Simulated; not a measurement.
Theory: DFT PBE, scalar-relativistic, plane waves, PAW. Cutoff 420 eV, Γ-centred meshes of about 0.25 Å⁻¹ or finer for metals and 0.3 Å⁻¹ for insulators (2π included), Gaussian smearing. No spin polarisation.

Temperature and zero-point effects are left out.

Two relaxed structures of In2SbN3:

A.

```xyz
6
Lattice="12.9122 0.0000 0.0000 0.0000 2.4609 2.6175 0.0000 -2.4609 2.6175" Properties=species:S:1:pos:R:3 pbc="T T T"
In   10.5373    0.0000    3.4003
In    2.3749    0.0000    3.4003
Sb    0.0000    0.0000    0.9291
N     6.4561   -0.5509    0.6640
N     6.4561    0.5509    0.6640
N     0.0000    0.0000    3.0579
```

B.

```xyz
6
Lattice="6.4884 0.0000 0.0000 0.0000 3.2187 0.0000 -2.7924 0.0000 6.8653" Properties=species:S:1:pos:R:3 pbc="T T T"
In    2.3232    0.0000    1.4307
In    2.3807    1.6094    4.2116
Sb    5.5665    0.0000    0.7736
N     2.7461    1.6094    6.3333
N    -1.2710    0.0000    4.4370
N    -0.3429    0.0000    5.0472
```

Problem. Which form is favoured at zero pressure, and by what margin per atom?

Solution. They are level within the accuracy (5 meV/atom apart, with B the lower in these runs). A has space group Amm2 (No. 38), 27.7 Å³/atom and no gap on its mesh; B has space group Pm (No. 6), 23.9 Å³/atom and no gap. The shortest distance is 1.10 Å (N–N) in A and 1.11 Å (N–N) in B. A and B both hold N–N pairs as short as in free N₂ molecules. Even the lower one lies +0.32 eV/atom against the reference forms of the elements (uncorrected), so neither is stable at this level. In A, In has 1 N at 2.40 Å; around Sb lie 1 N at 2.13 Å and 2 N at 2.51 Å; around N on a site of symmetry m lies 1 N at 1.10 Å; 1 more site not described. In B, around In on its first site lie 4 In at 3.21–3.22 Å, 1 N at 3.25 Å and 2 Sb at 3.31 Å; Sb has 2 N at 2.07 Å, 2 Sb at 3.22 Å and 2 In at 3.31 Å; N on its first site is surrounded by 2 Sb at 2.07 Å and 1 In at 2.15 Å; 3 more sites not described. Both come from trial cells of a structure search.

The k mesh leaves some 4 meV/atom of noise in the energy of each metallic cell. No dispersion correction is applied, so the spacing and binding between layers, chains or molecules are poorly described (Amm2), and this can change margins and order among such cells. Spin–orbit coupling, which can matter for Sb, is left out. Cells relaxed within their symmetry can be saddle points.

Both cells are better read as a metal-rich In–Sb nitride holding molecular N₂ than as a nitrogen-rich ternary nitride. Two of the three N atoms keep their triple bond, whose strength leaves little incentive to reduce them to nitride, and only the third binds to the metals. That atom is held differently in the two forms: B has Sb–N contacts of 2.07 Å and an In–N contact of 2.15 Å, all ordinary bond lengths, whereas in A only the 2.13 Å Sb–N contact is clearly a full bond.

Because the N₂ units resemble the elemental reference, the positive formation energy probably stems mainly from the In–Sb–N remainder. InSb is itself stable against its elements, so segregation into InSb, In and N₂ should be more favourable still than the elemental comparison implies. The similar energies therefore don't point to two competing ternary nitrides, but suggest two trial arrangements of a partly segregated mixture. Compression would probably favour the denser B over A.

Of two of the runs behind this (PBE cell relaxation; inputs of 6 atoms), the shorter needed 3.1 min of wall time and the longer 6 min, on 1 to 4 threads of Arm Neoverse V2. Launch command of the longer: `dft run input.yaml --threads 1 --pin off --max-ram 2560MiB --backend cpu --events-out ev --progress --plain --runs-dir out`. The hosts were shared, so the times are rough. The program was a development build.
